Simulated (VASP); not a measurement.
# TaC in VASP: single point with PBE+D3(BJ)

Aim: the single point of TaC with PBE+D3(BJ).

All numbers are computed with VASP 6.6.1; they aren't measurements. Logs are shortened: lines on timing, memory, paths and dates and some standing lists are left out, and cuts for length are marked.

## Step 1: The slab as given

The cell holds a slab with vacuum, 8 atoms: a = 3.165 Å, b = 3.165 Å, c = 25.858 Å, α = 90.00°, β = 90.00°, γ = 90.00°.

The cell was built by a generator and needn't be a form met in nature.

## Step 2: Single point, PBE+D3(BJ)

The input, INCAR:

```
SYSTEM = TaC
ALGO     = Fast           ! electronic algorithm
DIPOL    = 0.5 0.5 0.360
EDIFF    = 1E-7           ! SCF threshold, eV
ENCUT    = 520            ! plane-wave cutoff, eV
GGA      = PE             ! functional
IDIPOL   = 3            
ISIF     = 2              ! what is computed and relaxed
ISMEAR   = 1              ! smearing method
IVDW     = 12             ! dispersion correction
LASPH    = .TRUE.         ! aspherical terms in the spheres
LCHARG   = .FALSE.        ! write CHGCAR
LDIPOL   = .TRUE.       
LREAL    = .FALSE.        ! projectors in reciprocal space
LWAVE    = .FALSE.        ! write WAVECAR
NBANDS   = 40             ! bands
NELM     = 100            ! most SCF steps
PREC     = Accurate       ! precision mode
SIGMA    = 0.1            ! smearing width, eV
```

The input, KPOINTS:

```
k-points
0
G
  10 10 1
  0 0 0
```

The input, POSCAR:

```
TaC
1.0
    3.1646185137      0.0000000000      0.0000000000
    0.0000000000      3.1646185137      0.0000000000
    0.0000000000      0.0000000000     25.8578461265
Ta C
4 4
Direct
    0.0000000000      0.0000000000      0.2320378879
    0.5000000000      0.5000000000      0.3164455232
    0.0000000000      0.0000000000      0.4028829533
    0.5000000000      0.5000000000      0.4909162286
    0.5000000000      0.5000000000      0.2320378879
    0.0000000000      0.0000000000      0.3145144978
    0.5000000000      0.5000000000      0.4034780054
    0.0000000000      0.0000000000      0.4861306941
```

Potentials or basis: VASP PAW PBE potentials, release 64 (Ta_pv, C).

Started as:

```bash
$ cat potpaw_PBE.64/Ta_pv/POTCAR potpaw_PBE.64/C/POTCAR > POTCAR
$ mpirun -np 1 vasp_std > vasp.out
```

OUTCAR:

```text
SYSTEM = TaC
   EDIFF = 1E-7
   ENCUT = 520
   GGA = PE
   ISIF = 2
   ISMEAR = 1
   IVDW = 12
   LASPH = .TRUE.
   LREAL = .FALSE.
   NELM = 100
   PREC = Accurate
 IVDW          = 12

 ion  position               nearest neighbor table
   1  0.000  0.000  0.232-   6 2.13   5 2.24   5 2.24   5 2.24   5 2.24   2 3.13   2 3.13   2 3.13
                             2 3.13
   2  0.500  0.500  0.316-   5 2.18   6 2.24   6 2.24   6 2.24   6 2.24   7 2.25   1 3.13   1 3.13
                             1 3.13   1 3.13   3 3.16   3 3.16   3 3.16   3 3.16
   3  0.000  0.000  0.403-   8 2.15   7 2.24   7 2.24   7 2.24   7 2.24   6 2.29   2 3.16   2 3.16
                             2 3.16   2 3.16   4 3.19   4 3.19   4 3.19   4 3.19
   4  0.500  0.500  0.491-   8 2.24   8 2.24   8 2.24   8 2.24   7 2.26   3 3.19   3 3.19   3 3.19
                             3 3.19
   5  0.500  0.500  0.232-   2 2.18   1 2.24   1 2.24   1 2.24   1 2.24
   6  0.000  0.000  0.315-   1 2.13   2 2.24   2 2.24   2 2.24   2 2.24   3 2.29
   7  0.500  0.500  0.403-   3 2.24   3 2.24   3 2.24   3 2.24   2 2.25   4 2.26
   8  0.000  0.000  0.486-   3 2.15   4 2.24   4 2.24   4 2.24   4 2.24

  LATTYP: Found a simple tetragonal cell.
 ALAT       =     3.1646185137
 C/A-ratio  =     8.1709204489

  Lattice vectors:

 A1 = (   3.1646185137,   0.0000000000,   0.0000000000)
 A2 = (   0.0000000000,   3.1646185137,   0.0000000000)
 A3 = (   0.0000000000,   0.0000000000,  25.8578461265)

Analysis of symmetry for initial positions (statically):
=====================================================================
 Subroutine PRICEL returns:
 Original cell was already a primitive cell.

 Routine SETGRP: Setting up the symmetry group for a
 simple tetragonal supercell.

 Subroutine GETGRP returns: Found  8 space group operations
 (whereof  8 operations were pure point group operations)
 out of a pool of 16 trial point group operations.

The static configuration has the point symmetry C_4v.

Analysis of symmetry for dynamics (positions and initial velocities):
=====================================================================
 Subroutine PRICEL returns:
 Original cell was already a primitive cell.

 Routine SETGRP: Setting up the symmetry group for a
 simple tetragonal supercell.

 Subroutine GETGRP returns: Found  8 space group operations
 (whereof  8 operations were pure point group operations)
 out of a pool of 16 trial point group operations.

The dynamic configuration has the point symmetry C_4v.

 Subroutine INISYM returns: Found  8 space group operations
 (whereof  8 operations are pure point group operations),
 and found     1 'primitive' translations

----------------------------------------------------------------------------------------

                                     Primitive cell

  volume of cell :     258.9614

  direct lattice vectors                    reciprocal lattice vectors
     3.164618514  0.000000000  0.000000000     0.315993854  0.000000000  0.000000000
     0.000000000  3.164618514  0.000000000     0.000000000  0.315993854  0.000000000
     0.000000000  0.000000000 25.857846127     0.000000000  0.000000000  0.038672981

  length of vectors
     3.164618514  3.164618514 25.857846127     0.315993854  0.315993854  0.038672981

  position of ions in fractional coordinates (direct lattice)
     0.000000000  0.000000000  0.232037888
     0.500000000  0.500000000  0.316445523
     0.000000000  0.000000000  0.402882953
     0.500000000  0.500000000  0.490916229
     0.500000000  0.500000000  0.232037888
     0.000000000  0.000000000  0.314514498
     0.500000000  0.500000000  0.403478005
     0.000000000  0.000000000  0.486130694

  ion indices of the primitive-cell ions
   primitive index   ion index
                 1           1
                 2           2
                 3           3
                 4           4
                 5           5
                 6           6
                 7           7
                 8           8

----------------------------------------------------------------------------------------

 KPOINTS: k-points

Automatic generation of k-mesh.
 Grid dimensions read from file:
 generate k-points for:   10   10    1

 Generating k-lattice:

  Cartesian coordinates                     Fractional coordinates (reciprocal lattice)
     0.031599385  0.000000000  0.000000000     0.100000000  0.000000000  0.000000000
     0.000000000  0.031599385  0.000000000     0.000000000  0.100000000  0.000000000
     0.000000000  0.000000000  0.038672981     0.000000000  0.000000000  1.000000000

  Length of vectors
     0.031599385  0.031599385  0.038672981

  Shift w.r.t. Gamma in fractional coordinates (k-lattice)
     0.000000000  0.000000000  0.000000000

 Subroutine IBZKPT returns following result:
 ===========================================

 Found     21 irreducible k-points:

 Following reciprocal coordinates:
            Coordinates               Weight
  0.000000  0.000000  0.000000      1.000000
  0.100000  0.000000  0.000000      4.000000
  0.200000  0.000000  0.000000      4.000000
  0.300000  0.000000  0.000000      4.000000
  0.400000  0.000000  0.000000      4.000000
  0.500000  0.000000  0.000000      2.000000
[... 13 lines left out ...]
  0.500000  0.400000  0.000000      4.000000
  0.500000  0.500000  0.000000      1.000000
   k-points           NKPTS =     21   k-points in BZ     NKDIM =     21   number of bands    NBANDS=     40
   number of dos      NEDOS =    301   number of ions     NIONS =      8
   total plane-waves  NPLWV = 110592
   dimension x,y,z NGX =    24 NGY =   24 NGZ =  192
   dimension x,y,z NGXF=    48 NGYF=   48 NGZF=  384
   ions per type =               4   4
   NGX,Y,Z   is equivalent  to a cutoff of  12.61, 12.61, 12.34 a.u.
   NGXF,Y,Z  is equivalent  to a cutoff of  25.22, 25.22, 24.69 a.u.
 SYSTEM =  TaC
   PREC   = accura    normal or accurate (medium, high low for compatibility)
   ISTART =      0    job   : 0-new  1-cont  2-samecut
   ICHARG =      2    charge: 1-file 2-atom 10-const
   ISPIN  =      1    spin polarized calculation?
   LNONCOLLINEAR =      F non collinear calculations
   LSORBIT =      F    spin-orbit coupling
   LASPH  =      T    aspherical Exc in radial PAW
   ENCUT  =  520.0 eV  38.22 Ry    6.18 a.u.   5.88  5.88 48.08*2*pi/ulx,y,z
   NELM   =    100;   NELMIN=  2; NELMDL= -5     # of ELM steps
   EDIFF  = 0.1E-06   stopping-criterion for ELM
   LREAL  =      F    real-space projection
   EDIFFG = 0.1E-05   stopping-criterion for IOM
   NSW    =      0    number of steps for IOM
   IBRION =     -1    ionic relax: 0-MD 1-quasi-New 2-CG
   NFREE  =      0    steps in history (QN), initial steepest desc. (CG)
   ISIF   =      2    stress and relaxation
   ISYM   =      2    0-nonsym 1-usesym 2-fastsym
   POTIM  = 0.5000    time-step for ionic-motion
   TEBEG  =    0.0;   TEEND  =   0.0 temperature during run
   PSTRESS=    0.0 pullay stress
   NELECT =      60.0000    total number of electrons
   NUPDOWN=      -1.0000    fix difference up-down
   EMIN   =  10.00;   EMAX   =-10.00  energy-range for DOS
   EFERMI =   0.00;   METHOD = LEGACY
   ISMEAR =     1;   SIGMA  =   0.10  broadening in eV -4-tet -1-fermi 0-gaus
   EFERMI_NEDOS =   21; number of points for ismear=-14 and -15
   IALGO  =     68    algorithm
   IMIX   =      4    mixing-type and parameters
     AMIX     =   0.40;   BMIX     =  1.00
     AMIX_MAG =   1.60;   BMIX_MAG =  1.00
  volume/ion in A,a.u.               =      32.37       218.44
  Fermi-wavevector in a.u.,A,eV,Ry     =   1.005496  1.900111 13.755784  1.011022
  Thomas-Fermi vector in A             =   2.138179
   LORBIT       =      0    0 simple, 1 ext, 2 COOP (PROOUT), +10 PAW based schemes
   GGA     = PE    functional components
   LHFCALC =     F    Hartree Fock is set to
   AEXX    =    0.0000 exact exchange contribution
   IVDW    =    12    specifies the selected vdW correction
   LEPSILON=     F    determine dielectric tensor
   LRPA    =     F    only Hartree local field effects (RPA)
 non-spin polarized calculation
 RMM-DIIS sequential band-by-band and
 Methfessel and Paxton  Order N= 1 SIGMA  =   0.10
  energy-cutoff  :      520.00
  volume of cell :      258.96
 maximum number of plane-waves:      7036
 NGX is ok and might be reduce to    24
   NGX = 11   NGY = 11   NGZ = 97

 dipolmoment           0.000000      0.000000     -0.022667 electrons x Angstroem

 number of electron      59.9999991 magnetization

 dipolmoment           0.000000      0.000000      0.003626 electrons x Angstroem

 Free energy of the ion-electron system (eV)
  ---------------------------------------------------
  ext. energy  EPLUGINS =         0.00000000
  ---------------------------------------------------
  free energy    TOTEN  =       -86.16128150 eV

  energy without entropy =      -86.16281505  energy(sigma->0) =      -86.16179269

 E-fermi :   0.6750     XC(G=0):  -5.3498

 val. band max:        0.6415863223   @ k =   0.2000   0.0000   0.0000
 cond. band min:       0.7210954451   @ k =   0.3000   0.0000   0.0000
 fundamental gap:      0.0795091228
 Fermi energy:         0.6750461764

 k-point     1 :       0.0000    0.0000    0.0000
  band No.  band energies     occupation
      1     -35.0213      2.00000
      2     -34.9318      2.00000
      3     -34.7183      2.00000
      4     -34.6260      2.00000
      5     -34.6260      2.00000
      6     -34.5380      2.00000
[... 32 lines left out ...]
     39       2.6041     -0.00000
     40       2.6111     -0.00000

 k-point     2 :       0.1000    0.0000    0.0000
  band No.  band energies     occupation
      1     -35.0098      2.00000
      2     -34.9356      2.00000
      3     -34.7486      2.00000
      4     -34.6461      2.00000
      5     -34.6171      2.00000
      6     -34.5511      2.00000
[... 810 lines left out ...]
  band No.  band energies     occupation
      1     -34.9784      2.00000
      2     -34.9784      2.00000
      3     -34.8519      2.00000
      4     -34.8519      2.00000
      5     -34.8315      2.00000
      6     -34.7628      2.00000
[... 32 lines left out ...]
     39       4.6720      0.00000
     40       4.9526      0.00000

------------------------ aborting loop because EDIFF is reached ----------------------------------------

 vacuum level on the upper side and lower side of the slab       (xc-potential included)        -0.058        -0.136

 Edisp (eV)   -2.65501

 E8    (eV) :    -1.2824

  FORCE on cell =-STRESS in cart. coord.  units (eV):
  Direction    XX          YY          ZZ          XY          YZ          ZX
  --------------------------------------------------------------------------------------
  -------------------------------------------------------------------------------------
  Total      -8.02655    -8.02655    -3.85797     0.00000     0.00000    -0.00000
  in kB     -49.65971   -49.65971   -23.86899     0.00000     0.00000    -0.00000
  external pressure =      -41.06 kB  Pullay stress =        0.00 kB

 VOLUME and BASIS-vectors are now :
 -----------------------------------------------------------------------------
  energy-cutoff  :      520.00
  volume of cell :      258.96
      direct lattice vectors                 reciprocal lattice vectors
     3.164618514  0.000000000  0.000000000     0.315993854  0.000000000  0.000000000
     0.000000000  3.164618514  0.000000000     0.000000000  0.315993854  0.000000000
     0.000000000  0.000000000 25.857846127     0.000000000  0.000000000  0.038672981

 POSITION                                       TOTAL-FORCE (eV/Angst)
 -----------------------------------------------------------------------------------
      0.00000      0.00000      6.00000         0.000000      0.000000      1.605539
      1.58231      1.58231      8.18260         0.000000      0.000000      0.492400
      0.00000      0.00000     10.41769         0.000000      0.000000     -0.571326
      1.58231      1.58231     12.69404        -0.000000     -0.000000     -3.215521
      1.58231      1.58231      6.00000         0.000000      0.000000     -1.479119
      0.00000      0.00000      8.13267         0.000000      0.000000     -0.137786
      1.58231      1.58231     10.43307         0.000000     -0.000000      1.057071
      0.00000      0.00000     12.57029         0.000000      0.000000      2.248742
 -----------------------------------------------------------------------------------
    total drift:                                0.000000     -0.000000     -0.000041

  FREE ENERGIE OF THE ION-ELECTRON SYSTEM (eV)
  ---------------------------------------------------
  free  energy   TOTEN  =       -88.8162964486 eV

  energy  without entropy=      -88.8178299968  energy(sigma->0) =      -88.81680763

 vacuum level on the upper side and lower side of the slab         4.030         3.948
```

Wall time 5.5 min (1 thread of AMD EPYC 9R45 (Zen 5), shared host); peak memory 0.4 GiB.

What came out:

```
Free energy                : -88.8163 eV
Largest force              : 3.216 eV/Å
Band gap on the k mesh     : none (metal or under the smearing width)
Dispersion energy per atom : -0.332 eV
```

Forces in eV/Å, atoms in the order of the input:
```
Ta   0.000  0.000  1.606
Ta   0.000  0.000  0.492
Ta   0.000  0.000 -0.571
Ta   0.000  0.000 -3.216
C    0.000  0.000 -1.479
C    0.000  0.000 -0.138
C    0.000  0.000  1.057
C    0.000  0.000  2.249
```

Levels at points of the mesh, in eV from the Fermi level:
```
           k point  band 27  band 28  band 29  band 30  band 31  band 32  band 33  band 34
(0.00, 0.00, 0.00)    -2.07    -1.93    -1.93    -1.55    -0.47    -0.47    -0.31     0.62
(0.50, 0.00, 0.00)    -4.24    -4.21     0.85     0.86     1.49     1.52     2.28     2.37
(0.50, 0.50, 0.00)    -2.02    -1.82    -1.64    -1.64    -0.13    -0.13     1.69     1.69
```

The run has no spin-orbit coupling, so splittings on Ta are missing.
